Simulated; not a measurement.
Put Al2P in P-1 (No. 2): Al on 2i and 2i; P on 2i. A trial structure of Al2P was built thus: 4-, 5-connected net, elements by coordination.

These are results of DFT PBE, scalar-relativistic, plane waves, PAW, not measurements. Cutoff 420 eV, Γ-centred mesh, Gaussian smearing, no spin polarisation.

Formation energies are uncorrected and refer to the elements' standard structures at the same level. The references include black phosphorus.

Question: Predict the relaxed structure.

Answer:

Space group P-1 (No. 2). a = 3.972 Å, b = 5.719 Å, c = 5.863 Å, α = 62.46°, β = 88.66°, γ = 73.06°
```csv
atom,site,symmetry,x,y,z
Al,2i,1,0.1539,0.6481,0.0692
Al,2i,1,0.6554,0.2555,0.4598
P,2i,1,0.7883,0.9197,0.2731
```

Al on its first site is surrounded by 2 P at 2.43–2.50 Å and 2 Al at 2.67–2.75 Å; Al on its second site is surrounded by 3 P at 2.40–2.55 Å and 1 Al at 2.67 Å; P is surrounded by 5 Al at 2.40–2.55 Å. Another local minimum with the same sites may exist.

Question: And its energy and gap?

Answer: The formation energy is −0.15 eV/atom and the gap on the 10×8×8 mesh of the 6-atom cell is 0 eV (a metal). Whether it is stable depends on the other phases of the system, which aren't compared here.

The last run used Gaussian smearing of 0.10 eV. The reference form of P is held partly by dispersion forces, which this level lacks. A structure relaxed within its symmetry needn't be a true minimum.

Wall time of the runs with 6 atoms in the input, where recorded: PBE single point, 3.8 s; PBE cell relaxation (2 runs), 2.6 to 3 min each. They ran on one thread of Arm Neoverse V2. Launch command: `dft run input.yaml --threads 1 --pin off --max-ram 2560MiB --backend cpu --events-out ev --progress --plain --runs-dir out`. Each time covers all that its run computed. The hosts were shared, and the program was a development build.
